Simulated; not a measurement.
All numbers below come from DFT PBE, scalar-relativistic, plane waves, PAW. Settings: cutoff 420 eV, Γ-centred meshes spaced at most about 0.3 Å⁻¹, and about 0.25 Å⁻¹ or finer for metals (2π included), Gaussian smearing. No spin polarisation.

All energies are static (0 K, no zero-point motion).

Two relaxed structures of AlGa3N2:

A.

```cif
data_structure
_symmetry_space_group_name_H-M 'R-3m:H'
_symmetry_Int_Tables_number 166
_cell_length_a 2.9803
_cell_length_b 2.9803
_cell_length_c 30.8895
_cell_angle_alpha 90.000
_cell_angle_beta 90.000
_cell_angle_gamma 120.000
_cell_volume 237.61
loop_
_atom_site_label
_atom_site_type_symbol
_atom_site_symmetry_multiplicity
_atom_site_Wyckoff_symbol
_atom_site_fract_x
_atom_site_fract_y
_atom_site_fract_z
_atom_site_occupancy
Al1 Al 3 b 0.33333 0.66667 0.16667 1
Ga1 Ga 6 c 0.66667 0.33333 0.08764 1
Ga2 Ga 3 a 0.00000 0.00000 0.00000 1
N1 N 6 c 0.66667 0.33333 0.20326 1
```

B.

```cif
data_structure
_symmetry_space_group_name_H-M 'P3m1'
_symmetry_Int_Tables_number 156
_cell_length_a 3.2204
_cell_length_b 3.2204
_cell_length_c 9.3571
_cell_angle_alpha 90.000
_cell_angle_beta 90.000
_cell_angle_gamma 120.000
_cell_volume 84.04
loop_
_atom_site_label
_atom_site_type_symbol
_atom_site_symmetry_multiplicity
_atom_site_Wyckoff_symbol
_atom_site_fract_x
_atom_site_fract_y
_atom_site_fract_z
_atom_site_occupancy
Al1 Al 1 b 0.33333 0.66667 0.25470 1
Ga1 Ga 1 a 0.00000 0.00000 0.97737 1
Ga2 Ga 1 c 0.66667 0.33333 0.52657 1
Ga3 Ga 1 a 0.00000 0.00000 0.71020 1
N1 N 1 b 0.33333 0.66667 0.05237 1
N2 N 1 c 0.66667 0.33333 0.31579 1
```

Problem. Which would you expect to be lower, and how large is the difference?

Solution. B is lower, by 267 meV/atom. A has space group R-3m (No. 166), 13.2 Å³/atom and no gap on its mesh; B has space group P3m1 (No. 156), 14.0 Å³/atom and no gap. Counting N atoms around Al and Ga (those within 1.25 times the shortest such distance or 1.15 times the sum of covalent radii; a plus sign parts nearer from farther groups; the shortest distance is added where it is long for a bond; a slash parts the counts of unlike sites), A has Al 6, Ga 3/2+12 from 4.0 Å and B has Al 4, Ga 1/3/3+3 from 3.7 Å. In A, Al is surrounded by 6 N at 2.06 Å; Ga on a site of symmetry 3m has 3 N at 2.16 Å, 6 Ga at 2.98 Å, 3 Al at 2.99 Å and 3 Ga at 3.21 Å; N is surrounded by 3 Al at 2.06 Å and 3 Ga at 2.16 Å; 1 more site not described. In B, Al has 4 N at 1.89–1.95 Å; Ga on its first site is surrounded by 3 N at 1.99 Å and 1 Ga at 2.50 Å; N on its first site has 1 Al at 1.89 Å and 3 Ga at 1.99 Å; 3 more sites not described. Both come from invented guesses.

No dispersion correction is applied, so the spacing and binding between layers, chains or molecules are poorly described (R-3m), and this can change margins and order among such cells. Cells relaxed within their symmetry can be saddle points.
